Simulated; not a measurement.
# Phonon spectrum of Al₃GaN₄

The calculation used DFT PBE, scalar-relativistic, plane waves, PAW. Plane waves to 420 eV; Γ-centred k mesh 8×8×8; fixed occupations. No spin polarisation. Phonons by linear response, acoustic sum rule imposed.

Relaxed structure:
```
Al Ga N
1.0
    -2.21960    2.21960    4.43733
     2.21960   -2.21960    4.43733
     2.21960    2.21960   -4.43733
Al Ga N
3 1 4
Direct
  0.75000 0.25000 0.50000
  0.25000 0.75000 0.50000
  0.50000 0.50000 0.00000
  0.00000 0.00000 0.00000
  0.61508 0.12894 0.00000
  0.12894 0.61508 0.00000
  0.87106 0.87106 0.48614
  0.38492 0.38492 0.51386
```

It was reached by relaxing an invented guess, and it needn't be the stable form of this composition. The q mesh is coarse, so values between its points are rough.

Force constants from linear response on a 2×2×2 q mesh.

Path: Γ–X–P–N–Γ–M–S | S0–Γ | X–R | G–M. Only the points of the 2×2×2 mesh were computed; the rest is interpolation, which is rough on so few points. On the mesh no mode is imaginary. Distance along the path (Å⁻¹), then the branches (cm⁻¹, negative for imaginary; the LO field is included):
```
0.000  0 0 0 254 256 258 356 373 374 461 462 522 580 602 607 615 638 640 651 652 688 691 692 833
0.250  59 86 120 249 251 268 330 371 385 447 460 517 579 599 609 618 639 643 649 651 690 692 696 826
0.500  111 159 200 233 237 286 296 340 375 450 451 512 578 596 603 624 637 639 648 652 691 696 700 804
0.751  150 177 187 217 261 261 264 335 372 442 466 520 579 582 596 632 634 638 638 656 694 700 702 767
1.001  162 164 170 219 229 233 292 338 384 435 471 528 568 582 596 628 630 633 649 659 695 700 726 726
1.089  163 164 172 220 231 232 289 328 394 438 470 525 568 580 597 628 630 634 647 658 697 702 725 725
1.178  164 164 177 221 231 238 282 308 411 444 465 519 569 578 600 628 630 637 644 655 701 705 723 723
1.266  165 165 183 223 229 250 276 287 429 452 456 513 570 575 604 628 630 640 641 651 707 710 719 719
1.355  166 166 185 224 228 267 267 273 444 444 455 510 572 572 606 628 630 639 646 646 713 713 715 715
1.532  167 169 181 233 238 251 281 291 430 436 458 505 572 576 605 630 632 636 647 648 700 702 732 732
1.709  171 175 184 235 246 270 310 312 403 418 455 492 572 585 602 630 636 638 650 650 695 698 747 750
1.886  166 187 198 226 263 296 334 341 372 396 445 474 572 594 599 627 641 645 652 653 695 698 756 764
2.062  165 194 205 222 274 304 353 353 359 380 437 465 572 598 599 627 643 647 651 655 696 699 759 769
2.260  142 177 201 235 273 296 311 351 371 417 443 471 574 597 600 627 642 646 650 655 694 700 733 793
2.458  100 132 171 248 256 268 319 359 382 443 455 492 578 594 604 626 641 644 649 652 692 699 708 815
2.656  51 70 93 253 256 260 339 369 382 457 461 514 580 593 610 622 640 642 650 652 690 692 695 829
2.854  0 0 0 254 256 259 356 373 374 461 462 523 580 593 615 618 638 640 651 652 688 689 692 834
2.942  29 29 40 254 254 261 356 370 370 464 464 519 580 580 614 638 640 640 652 652 674 692 692 835
3.119  85 85 118 249 249 259 348 351 351 480 480 484 583 583 610 638 641 641 652 652 673 692 716 829
3.296  134 134 180 241 241 267 327 327 338 430 496 496 587 587 604 638 641 641 650 650 674 691 744 818
3.473  167 167 204 235 235 307 307 308 330 369 505 505 590 590 601 639 641 641 650 650 675 690 767 804
3.628  172 173 204 236 236 303 303 328 335 344 505 506 590 590 600 639 641 642 649 650 676 692 771 800
3.761  173 178 196 244 248 298 301 327 345 355 490 501 585 587 601 639 639 643 648 651 683 704 766 791
3.893  174 185 189 252 270 295 297 326 365 371 461 490 582 584 601 634 639 645 649 652 688 724 758 776
4.026  176 179 195 254 290 292 300 331 385 388 425 477 577 588 602 628 640 646 651 655 691 746 746 759
4.092  177 178 196 252 290 292 312 336 385 400 412 470 576 590 602 626 641 646 652 656 692 739 750 757
4.314  169 184 191 236 283 284 329 354 358 422 427 467 574 594 604 622 642 645 651 659 694 716 724 788
4.535  132 143 174 238 253 276 317 369 383 432 444 495 577 597 605 621 641 645 648 657 692 699 707 812
4.756  69 79 93 252 255 262 335 372 387 452 457 516 579 601 607 617 640 643 649 652 689 692 696 828
4.977  0 0 0 254 256 258 356 373 374 461 462 522 580 602 607 615 638 640 651 652 688 691 692 833
5.008  163 164 170 219 229 234 291 338 384 435 471 527 568 581 596 628 631 633 649 659 695 701 726 726
5.071  164 165 171 220 230 238 291 337 385 435 469 524 568 580 595 628 631 632 650 659 697 704 726 726
5.134  165 168 172 221 233 245 290 337 386 436 466 516 569 578 594 629 632 632 651 659 701 710 725 726
5.196  166 172 174 222 237 256 289 336 389 437 461 505 570 577 593 630 632 634 652 658 706 718 725 726
5.228  166 173 176 223 240 261 289 336 391 437 458 499 571 577 593 631 633 634 652 658 708 722 725 726
5.415  169 181 186 227 258 284 290 333 415 419 442 463 574 579 594 635 636 640 652 655 713 724 736 747
5.603  171 187 190 231 270 283 301 331 382 386 458 481 578 584 597 637 638 643 651 652 701 714 755 771
5.790  172 178 199 234 252 296 303 329 344 355 494 500 584 588 600 638 640 642 649 650 685 699 767 792
5.978  172 172 206 234 234 304 304 328 333 342 506 506 590 590 600 639 641 641 650 650 675 690 771 801
```

The PBE phonon run behind this took 8.5 min of wall time on 4 threads of Intel Xeon Platinum 8488C (Sapphire Rapids), with a peak memory of 3 GiB. Command: `dft run input.yaml --threads 4 --pin off --max-ram 8192MiB --backend cpu --events-out ev --progress --plain --runs-dir out`. The host was shared with other jobs. The program was a development build.
